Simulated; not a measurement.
**BaC2: from a trial structure to a relaxed crystal**

Theory: DFT PBE, scalar-relativistic, plane waves, PAW. Cutoff 420 eV, Γ-centred k mesh, Gaussian smearing, no spin polarisation in the final step.

The start puts BaC2 on the sites of a reported Hg2Rh cell (P4/mmm, No. 123), with Ba in place of Rh, C in place of Hg, at a guessed volume.

```
CELL_PARAMETERS angstrom
4.76036 0.00000 0.00000
0.00000 4.76036 0.00000
0.00000 0.00000 3.13591
ATOMIC_POSITIONS crystal
Ba 0.00000 0.00000 0.00000
C 0.00000 0.50000 0.50000
C 0.50000 0.00000 0.50000
```

Steps on the 10×10×14 mesh (3 atoms). 12 of 23 steps are shown, and the free energy counts from the last. Trial steps that were taken back and renewals of the plane-wave basis can be among the rows.

```
step  ΔF (meV/atom) V (Å³/atom) P (GPa)
   1          782.1        23.69    -0.98
   3          668.4        22.62    -0.46
   5          491.2        20.64    -0.46
   7          315.8        18.72     0.20
   9          220.1        16.78     0.47
  11          191.0        14.14     2.21
  13          188.9        14.26     0.23
  15           45.7        14.31     5.12
  17            1.8        14.14     1.25
  19            1.3        14.35     0.00
  21            0.0        14.34     0.01
  23            0.0        14.34     0.00
```

A final relaxation ran on a 16×16×10 mesh. The relaxed crystal, P4/mmm (No. 123):

```
Ba C
1.0
     2.93857    0.00000    0.00000
     0.00000    2.93857    0.00000
     0.00000    0.00000    4.98992
Ba C
1 2
Direct
  0.00000 0.00000 0.00000
  0.00000 0.50000 0.50000
  0.50000 0.00000 0.50000
```

```json
{
  "Volume per atom": "14.36 Å³",
  "Density": "6.22 g/cm³",
  "Energy over the elements": "2.42 eV/atom",
  "Gap on the 16×16×10 mesh": "0 eV (a metal)"
}
```

The zero of energy is the elements' standard structures at the same level; no fitted shifts are applied.

The final run used a 16×16×10 mesh on its 3-atom cell and 0.10 eV smearing. The k mesh leaves about 4 meV/atom of noise in metals.

Symmetry constrained the relaxation, so the result can be a saddle point.

Cost: 3 runs of about 5.1 core-minutes in all, on Arm Neoverse V1 (shared hosts).